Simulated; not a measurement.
input.yaml

```yaml
crystal:
  lattice:
    - [0.0, 1.7529076993, 1.7529076993]
    - [1.7529076993, 0.0, 1.7529076993]
    - [1.7529076993, 1.7529076993, 0.0]
  atoms:
    - { symbol: C, position: [0.5, 0.5, 0.5] }
    - { symbol: C, position: [0.75, 0.75, 0.75] }
hamiltonian:
  xc: pbesol
  pseudopotentials:
    kind: paw
    paw:
      C: "pseudopotentials/C.paw"
basis:
  ecutwfc: 420
  fft_grid_basis: typed
kpoints:
  mp_grid: { grid: [13, 13, 13], shift: [0, 0, 0] }
magnetization:
  spin_polarized: false
scf:
  occupations: { method: fermi_dirac, width: 0.05 }
  lower_state_search: "off"
output:
  stress: true
  write_density: true
  write_potential: true
  elf: true
  volumetric_format: npy
```

Terminal output

```
Warning: the record states the generating functional pbe (its physics header spells it `PBE`), which answers neither for hamiltonian.xc's functional nor for the pbesol family's — results may be inconsistent (PPs are generated against a specific XC)
Engine: dft, aarch64-unknown-linux-gnu
Pseudopotentials: kind: paw
Pseudopotential: C, paw, valence charge 4, recommended cutoff 420 eV (normal) 
Functional definition: PBEsol
  exchange = pbesol_x
  correlation = pbesol_c
Crystal: 2 atoms, lattice volume = 10.772 Å³
Basis set: ecut = 420 eV, 181 PW (Γ)
Bands: 8, of which v1, the nominal top of the filled ones, is band 4 counted from 1 (3 counted from 0)
Symmetry: 48 space group operations
Space group: Fd-3m (ITA 227), of the structure as read, at distance tolerance 2.2e-5 Å
k-points: 84 of 2197
Non-local potential: C, projectors of the file, l = 0: 2, l = 1: 2, l = 2: 1
PAW form: soft (Blöchl's): semilocal exchange-correlation on the pseudo side does not see the compensation charge
PAW frozen core: C, regenerated for the run's functional, and the local potential with it (the file was generated under x = pbe(κ = 0.804, μ = 0.2195149727645171), c = pbe(β = 0.06672455060314922))
PAW one-centre angular grid: C, 110 points (default); XC on 64 Gauss nodes
Initial density: superposition of atomic densities (neutral atoms: chi_scale 0, normalization atom), corrected by the library's trained network
Initial wavefunctions: pseudopotential atomic-orbital guess
Functional: x = pbesol(κ = 0.804, μ = 0.12345679012345678), c = pbesol(β = 0.046)
SCF iter   1: F=—  HF=-493.310663 eV  |F-HF|=—  |Δ(HF+E_count)|=         —  Δρ=7.50e-3  dr2=4.59e-3  ethr=1.77e-3  ⟨swp⟩=4.7  Hψ=4332  notcnv=0
SCF iter   2: F=—  HF=-493.309294 eV  |F-HF|=—  |Δ(HF+E_count)|=   1.37e-3  Δρ=2.66e-3  dr2=5.47e-4  ethr=5.74e-5  ⟨swp⟩=1.0  Hψ=1347  notcnv=0
SCF iter   3: F=—  HF=-493.309166 eV  |F-HF|=—  |Δ(HF+E_count)|=   1.28e-4  Δρ=2.97e-4  dr2=3.12e-6  ethr=6.84e-6  ⟨swp⟩=2.0  Hψ=1009  notcnv=0
SCF iter   4: F=—  HF=-493.309169 eV  |F-HF|=—  |Δ(HF+E_count)|=   3.08e-6  Δρ=3.31e-5  dr2=7.09e-8  ethr=3.90e-8  ⟨swp⟩=2.0  Hψ=978  notcnv=0
iter 5 did not close the SCF: its close was put off for the readings that it lacked (scf_convergence_deferred on its scf_iter line)
SCF iter   5: F=-493.309169 eV  HF=-493.309169 eV  |F-HF|=2.08e-10  |Δ(HF+E_count)|=   2.75e-8  Δρ=3.76e-6  dr2=3.86e-10  ethr=8.86e-10  ⟨swp⟩=2.1  Hψ=1013  notcnv=0
SCF iter   6: F=-493.309169 eV  HF=-493.309169 eV  |F-HF|=2.84e-13  |Δ(HF+E_count)|=  2.49e-10  Δρ=7.21e-8  dr2=1.51e-13  ethr=4.83e-12  ⟨swp⟩=3.9  Hψ=2759  notcnv=0
SCF 1 converged in 6 iterations: F = -493.309169 eV  dr2 = 1.51e-13
SCF converged after 6 iterations
Free energy (F): -493.309169 eV
Harris-Foulkes:  -493.309169 eV  (|F-HF|=2.84e-13)
Internal energy: -493.309169 eV  (E = F + TS)
E sigma→0 (E₀):  -493.309169 eV
Fermi energy:    16.287959 eV
--- Per-component energies (eV) ---
  E_band       = 39.291117
  E_kinetic    = 187.579385
  E_local      = -117.926641  (includes V_loc(G=0)·N_el)
  E_nonlocal   = 54.059655
  E_hartree    = 25.611669
  E_xc         = -97.677056
  E_vxc        = -121.680123  (∫ρ·V_xc dr)
  E_paw        = -190.990108  (= ΣΔE_a)
  E_vpaw       = -13.964515  (= ΣTr[D̂ρ^β])
  E_aug_tail   = 0.000015  (compensation charges beyond the density's cutoff)
  E_ewald      = -354.008290
  E_core_change = 0.042201  (= ΣΔE_core)
  E_smearing   = -0.000000  (= −TS)
  E_closure    = 0.000000  (closes the sum)
  Σ components = -493.309169   (vs F -493.309169, Δ=0.00e0)
--- Stress (GPa, compression-positive) ---
       19.773925      -0.000000      -0.000000
        0.000000      19.773925      -0.000000
       -0.000000       0.000000      19.773925
  P = ⅓ Tr σ = 19.7739 GPa (197.739 kbar)
--- Band table (eV; the first three rows and the last of 84) ---
  k-point 0: bands = ["-7.9876", "14.2421", "14.2421", "14.2421", "19.9263", "19.9263", "19.9263", "28.7442"]
  k-point 1: bands = ["-7.8176", "13.1219", "13.9434", "13.9434", "20.3146", "20.3146", "20.6109", "28.8423"]
  k-point 2: bands = ["-7.3090", "10.7545", "13.2746", "13.2746", "21.1861", "21.1861", "21.7536", "29.1187"]
  k-point 83: bands = ["1.1458", "2.6504", "5.0412", "6.0678", "24.4655", "24.7022", "26.9778", "28.2166"]
```

The PBEsol equation of state behind this (2 atoms in its input) took 0.55 s on 2 threads (processor not recorded). The program was a development build.
